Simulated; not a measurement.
Level of theory: DFT PBE, scalar-relativistic, plane waves, PAW. All cells share a 420 eV cutoff and Γ-centred k meshes spaced at most about 0.3 Å⁻¹ (about 0.25 or finer for metals, 2π included). No spin polarisation in the final relaxations.

These are static total energies at zero pressure. All come from trial cells, and lower structures may exist.

Question: These unrelaxed guesses for ZrCl are each relaxed within their symmetry. Order them by the energy at which they end, lowest first.
A.

```
Zr Cl
1.0
     3.25672    0.00000    0.00000
    -1.62836    2.82040    0.00000
     0.00000    0.00000    5.14088
Zr Cl
1 1
Direct
  0.66667 0.33333 0.50000
  0.33333 0.66667 0.00000
```

B.

```
Zr Cl
1.0
     3.81191    0.00000    0.00000
    -1.90596    3.30121    0.00000
     0.00000    0.00000    4.10490
Zr Cl
1 1
Direct
  0.00000 0.00000 0.00000
  0.00000 0.00000 0.50000
```

Answer: B (ends in P6/mmm, 0 meV/atom), A (ends in P-6m2, 11 meV/atom).

For metals, differences of a few meV/atom aren't resolved. In P6/mmm, P-6m2 an odd number of electrons in the primitive cell allows no gap without spin; a larger cell or a magnetic state could open one. Cells relaxed within their symmetry can be saddle points. The part of the Crystallography Open Database at hand lists ZrCl in space group No. 166, which no cell shown has. Some candidate types were left out of the draw beforehand, so a known form may be missing.

Timing: of two of the runs behind this (PBE cell relaxation; inputs of 2 atoms), the shorter took 40 s of wall time and the longer 90 s, on one thread of Arm Neoverse V1. Launch command: `dft run input.yaml --threads 1 --pin off --max-ram 2048MiB --backend cpu --events-out ev --progress --plain --runs-dir out`. The hosts were shared with other jobs. The program was a development build.
